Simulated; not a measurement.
How far is PAW off for CuI?

```
Cu I
1.0
     0.00000    3.03952    3.03952
     3.03952    0.00000    3.03952
     3.03952    3.03952    0.00000
Cu I
1 1
Direct
  0.00000 0.00000 0.00000
  0.25000 0.25000 0.25000
```

Atom numbers follow the list: Cu1, I2.

The structure comes from a relaxation in the same program, started in the zincblende type, and has space group F-43m. Whether it is a known phase or the ground state wasn't checked.

No spin–orbit coupling, which matters for the heavy atoms here.

All numbers are computed: DFT, r2SCAN, PAW with the program's default frozen-core files, scalar-relativistic; DFT, r2SCAN, all-electron LAPW, scalar-relativistic.

For PAW: a Γ-centred 12×12×12 k mesh, Fermi–Dirac smearing of 0.05 eV, cutoff 500 eV, no spin polarisation; the PAW files were made with PBE, and the program remakes their frozen cores for this functional. LAPW targets a basis error of 1 meV/atom. The runs share mesh, smearing and spin set-up. Plane-wave (PAW) pressures include the program's estimate of the Pulay term.

Stress and pressure are positive in compression.

Levels count from the top of the valence band.

PAW results:

```
                      quantity     PAW
                pressure (GPa)   -1.14
                 band gap (eV)   1.588
highest filled level at Γ (eV)   0.000
  lowest empty level at Γ (eV)   1.588
highest filled level at X (eV)  -1.465
  lowest empty level at X (eV)   2.958
```

(1) What does all-electron LAPW give for the same quantities?

Answers

(1) 
```tsv
quantity	LAPW
pressure (GPa)	-1.18
band gap (eV)	1.588
highest filled level at Γ (eV)	0.000
lowest empty level at Γ (eV)	1.588
highest filled level at X (eV)	-1.463
lowest empty level at X (eV)	2.955
```

Of two timed runs behind this (inputs of 2 atoms), the shorter took 34 s of wall time and the longer 52 s, on one thread (processor not recorded). The program was a development build.
